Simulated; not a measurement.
## Forms of ZrF: one energy to predict

Theory: DFT PBE, scalar-relativistic, plane waves, PAW. Settings: cutoff 420 eV, Γ-centred meshes spaced at most about 0.3 Å⁻¹, and about 0.25 Å⁻¹ or finer for metals (2π included), Gaussian smearing. No spin polarisation.

All energies are static (0 K, no zero-point motion). Rows are sorted by volume; energies count from the lowest form computed. Coordination counts F atoms around Zr (those within 1.25 times the shortest such distance or 1.15 times the sum of covalent radii). The table shows 7 of 8 forms computed.

```
row                      form    source  atoms  coordination  V (Å³/atom)  gap on mesh (eV)  ΔE (meV/atom)
  1     rock salt type, Fm-3m  invented      2          Zr 6         14.9                 0            872
  2                      R-3m  invented      2          Zr 6         15.1                 0            692
  3     litharge type, P4/nmm  invented      4          Zr 4         15.6                 0              0
  4                      Cmmm  invented      2          Zr 4         16.3                 0            494
  5                    P6_3mc  invented      4          Zr 4         16.3                 0            450
  6  cooperite type, P4_2/mmc  invented      4          Zr 4         16.5                 0              ?
  7     cinnabar type, P3_221  invented      6          Zr 2         17.5                 0            784
```

The cell of row 6:

```yaml
crystal:
  lattice:
    - [3.78214, 0.00000, 0.00000]
    - [0.00000, 3.78214, 0.00000]
    - [0.00000, 0.00000, 4.61673]
  atoms:
    - { symbol: Zr, position: [0.00000, 0.50000, 0.00000] }
    - { symbol: Zr, position: [0.50000, 0.00000, 0.50000] }
    - { symbol: F, position: [0.50000, 0.50000, 0.25000] }
    - { symbol: F, position: [0.50000, 0.50000, 0.75000] }
```

Problem. Estimate the missing energy, and say where the row ranks.

Solution. 0.34 eV/atom, which puts it above row 3 and below row 5. Counting F atoms around Zr, row 6 and the lowest form (row 3) both have Zr 4.

An observed structure of this formula, if there is one, may be missing.

In Cmmm, R-3m, P3_221, Fm-3m an odd number of electrons in the primitive cell allows no gap without spin; a larger cell or a magnetic state could open one. A magnetic state wasn't ruled out in cells without spin, among them Cmmm, R-3m, P3_221, Fm-3m. Cells relaxed within their symmetry can be saddle points. Some candidate types were left out of the draw beforehand, so a known form may be missing.
